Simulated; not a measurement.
Elements on the sites of an ideal rock salt lattice, at a guessed lattice constant:

```xyz
16
Lattice="-4.2757 4.2757 0.0000 -4.2757 0.0000 4.2757 0.0000 4.2757 4.2757" Properties=species:S:1:pos:R:3 pbc="T T T"
N    -6.4135    6.4135    6.4135
N    -4.2757    4.2757    6.4135
N    -4.2757    6.4135    4.2757
N    -6.4135    4.2757    4.2757
N    -2.1378    4.2757    4.2757
N    -4.2757    2.1378    4.2757
N    -4.2757    4.2757    2.1378
N    -2.1378    2.1378    2.1378
V     0.0000    0.0000    0.0000
V    -2.1378    2.1378    0.0000
V    -2.1378    2.1378    4.2757
V    -4.2757    4.2757    4.2757
Mo   -2.1378    0.0000    2.1378
Mo    0.0000    2.1378    2.1378
Mo   -4.2757    2.1378    2.1378
Mo   -2.1378    4.2757    2.1378
```

Cell and atoms were relaxed without symmetry on coarser meshes and computed once more. Theory: DFT PBE, scalar-relativistic, plane waves, PAW.

Cutoff 420 eV; k points 6×7×7 on the computed 16-atom cell (Γ-centred); Gaussian smearing, width 0.10 eV; no spin polarisation.

The relaxation ran on 3×3×3 k points with a smearing of 0.1 eV, from sites shaken by 0.02 Å.

What does the relaxation give?

A volume of 9.52 Å³/atom and no gap on the mesh. It lies 0.60 eV/atom below the elements' standard states (static lattices, no corrections for gases). The atoms leave their sites by 0.20 Å (root mean square) and 0.29 Å at most, and the cell stretches by up to 3.3 % at fixed volume.

```yaml
crystal:
  lattice:
    - [-4.24279, 4.29107, 0.13231]
    - [-4.22645, 0.14866, 4.27821]
    - [-0.05705, 4.36633, 4.36982]
  atoms:
    - { symbol: N, position: [0.72548, 0.75123, 0.73120] }
    - { symbol: N, position: [0.26310, 0.75524, 0.73013] }
    - { symbol: N, position: [0.75295, 0.25328, 0.77258] }
    - { symbol: N, position: [0.74598, 0.75114, 0.26518] }
    - { symbol: N, position: [0.24607, 0.25114, 0.76515] }
    - { symbol: N, position: [0.25321, 0.75317, 0.27269] }
    - { symbol: N, position: [0.76338, 0.25498, 0.22988] }
    - { symbol: N, position: [0.22539, 0.25125, 0.23125] }
    - { symbol: V, position: [0.03509, 0.94643, 0.01846] }
    - { symbol: V, position: [0.53119, 0.98582, 0.98136] }
    - { symbol: V, position: [0.03108, 0.48597, 0.48133] }
    - { symbol: V, position: [0.53509, 0.44667, 0.51790] }
    - { symbol: Mo, position: [0.96768, 0.55782, 0.97331] }
    - { symbol: Mo, position: [0.96340, 0.00743, 0.52584] }
    - { symbol: Mo, position: [0.46352, 0.50732, 0.02578] }
    - { symbol: Mo, position: [0.46770, 0.05782, 0.47329] }
```

The final mesh leaves forces up to 0.12 eV/Å and stresses up to 0.7 GPa: the relaxation ran on a coarser mesh, so the cell's shape, its bonds and its energy belong partly to that mesh.

Cost: 2 runs of about 19 core-minutes in all (earlier runs that led there not counted), on AMD EPYC 7R43 (Zen 3) (shared hosts).